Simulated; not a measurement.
MgSe built on the NiAs prototype, relaxed with r2SCAN, was run in a PAW code under altered settings. All numbers are computed, without spin polarisation but where a row says otherwise.

```xyz
4
Lattice="3.8460 0.0000 0.0000 -1.9230 3.3308 0.0000 0.0000 0.0000 6.4160" Properties=species:S:1:pos:R:3 pbc="T T T"
Mg    0.0000    0.0000    0.0000
Mg    0.0000    0.0000    3.2080
Se    0.0000    2.2205    1.6040
Se    1.9230    1.1103    4.8120
```

The base run's other keys:
```yaml
kpoints:
  mp_grid: { grid: [6, 6, 2] }
hamiltonian:
  xc: hse06
scf:
  occupations: { method: fixed }
  n_extra_bands: 5
```

It takes 13 iterations with 1629 plane waves at 420 eV and 14 k points, and leaves a mean stress of -0.20 GPa. The gap over this mesh is 3.353 eV. It ran on 4 threads of Arm Neoverse V2, on a shared host.

Outcomes, with energy and stress as changes against the base:
```
                                      setting    outcome  ΔF (meV/atom)  Δ mean stress (GPa)  gap on the mesh (eV)  iterations  wall time
    PBE hybrid, exx coeff 0.05, omega 0.5 1/Å  converged              –                 +1.3                 2.482           9       13 s
hamiltonian.xc: r2scan50 (cutoff then 500 eV)  converged              –                 -1.3                 5.881          17       24 s
                  scf.occupations: cold 0.001  converged            0.0                  0.0                 3.353          12       14 s
```
A dash marks a value that wasn't obtained or can't be compared. Stress is positive in compression. The base took 15 s. The base's mesh is coarse for a hybrid, so its own values aren't converged.

- PBE hybrid, exx coeff 0.05, omega 0.5 1/Å. That is 5 % exact exchange, screened with ω = 0.5 1/Å, against HSE06's 25 % screened at 0.208 1/Å. The mean stress moves by +1.3 GPa and the gap on the mesh by -0.871 eV (to 2.482). Totals of different functionals aren't comparable.
- hamiltonian.xc: r2scan50. The cutoff follows the functional, from 420 to 500 eV. The mean stress moves by -1.3 GPa and the gap on the mesh by +2.527 eV (to 5.881). It's another functional on the same cell, so totals aren't comparable.

Within 1 meV an atom, 0.1 GPa and 0.005 eV of the base stay: scf.occupations: cold 0.001.

The runs are scalar-relativistic, without spin-orbit coupling.

The program warns that its thresholds are loose for a hybrid's stress.

The meshes of the hybrids are coarse, so their gaps aren't converged to the digits shown.
